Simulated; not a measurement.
## Rb₄O: zone-centre modes

Computed with DFT PBE, scalar-relativistic, plane waves, PAW. Plane waves to 420 eV; Γ-centred k mesh 6×6×6; Fermi-Dirac smearing of 0.15 eV. No spin polarisation. Phonons by linear response, acoustic sum rule imposed.

Equilibrium structure at this level:
```
CELL_PARAMETERS angstrom
-4.43120 4.43120 4.43120
4.43120 -4.43120 4.43120
4.43120 4.43120 -4.43120
ATOMIC_POSITIONS crystal
Rb 0.33309 0.33309 0.33309
Rb 0.66691 0.00000 0.00000
Rb 0.00000 0.00000 0.66691
Rb 0.00000 0.66691 0.00000
O 0.00000 0.00000 0.00000
```

It was reached by relaxing an invented guess, and it needn't be the stable form of this composition. In a metal, frequencies depend on the k mesh and the smearing, soft modes most.

(1) Is this structure stable against zone-centre distortions?

(2) List the optical modes at Γ (i marks imaginary ones).

Answers

(1) Yes, at Γ: no optical mode is imaginary. Strains and other wave vectors aren't tested by this run.

(2)
| frequency (cm⁻¹) | degeneracy |
| --- | --- |
| 30 | 3 |
| 33 | 2 |
| 69 | 3 |
| 113 | 1 |
| 263 | 3 |

Cost: the PBE phonon run behind this took 5.5 min of wall time on one thread of Intel Xeon Platinum 8375C (Ice Lake), with a peak memory of 1.9 GiB. Launch command: `dft run input.yaml --threads 1 --pin off --max-ram 2048MiB --backend cpu --events-out ev --progress --plain --runs-dir out`. The host was shared with other jobs. The program was a development build.
